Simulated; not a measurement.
Computed with an electronic-structure code, DFT PBE, scalar-relativistic, plane waves, PAW. Settings: cutoff 420 eV, Γ-centred meshes spaced at most about 0.3 Å⁻¹, and about 0.25 Å⁻¹ or finer for metals (2π included), Gaussian smearing. No spin polarisation.

Each guess is relaxed in cell and atoms at zero pressure, on a coarse mesh first where it starts far from rest and then on a converged one. The steps can't lower the symmetry of the start, but it can rise. Energies are static (0 K, no zero-point motion).

Two unrelaxed guesses for Ga₃O₂:

A.

```
Ga O
1.0
     2.25753    1.30338    4.64709
    -2.25753    1.30338    4.64709
     0.00000   -2.60677    4.64709
Ga O
3 2
Direct
  0.59569 0.59569 0.59569
  0.40431 0.40431 0.40431
  0.00000 0.00000 0.00000
  0.20689 0.20689 0.20689
  0.79311 0.79311 0.79311
```

B.

```
Ga O
1.0
     4.05528    0.00000    0.00000
    -2.02764    3.51198    0.00000
     0.00000    0.00000    6.42380
Ga O
3 2
Direct
  0.33333 0.66667 0.63003
  0.00000 0.00000 0.00000
  0.66667 0.33333 0.36997
  0.33333 0.66667 0.22304
  0.66667 0.33333 0.77696
```

Question: Which guess leads to the lower structure, and by how much?

Answer: B ends lower, by 0.52 eV/atom. A: R-3m at 16.4 Å³/atom → R-3m at 15.7 Å³/atom; B: P-3m1 at 18.3 Å³/atom → P-3m1 at 14.7 Å³/atom. Counting O atoms around Ga (those within 1.25 times the shortest such distance or 1.15 times the sum of covalent radii; the shortest distance is added where it is long for a bond; a slash parts the counts of unlike sites), the end of A has Ga 1/6 from 2.6 Å and the end of B has Ga 3/6 from 3.1 Å. End of A. Conventional cell: a = 4.346 Å, c = 14.401 Å. Ga on a site of symmetry 3m has 1 O at 1.97 Å, 1 Ga at 2.53 Å, 3 O at 2.53 Å and 3 Ga at 2.75 Å; Ga on a site of symmetry -3m is surrounded by 6 O at 2.64 Å and 6 Ga at 2.75 Å; O is surrounded by 1 Ga at 1.97 Å and 6 Ga at 2.53–2.64 Å. End of B. Conventional cell: a = 3.011 Å, c = 9.379 Å. Ga on a site of symmetry 3m is surrounded by 3 O at 1.97 Å; around Ga on a site of symmetry -3m lie 6 Ga at 3.01 Å and 6 O at 3.08 Å; around O lie 3 Ga at 1.97 Å, 6 O at 3.01 Å and 3 Ga at 3.08 Å.

Ends held by symmetry can be saddle points. Neither end is the lowest form computed: that has space group P-3m1 (No. 164) and lies 114 meV/atom below the better end. Weakly bound directions are ill-defined at this level, which has no dispersion term (P-3m1), and this can change margins and order among such cells. In P-3m1, R-3m an odd number of electrons in the primitive cell allows no gap without spin; a larger cell or a magnetic state could open one. Some types were kept out of the candidates beforehand, so the set may lack a known form.
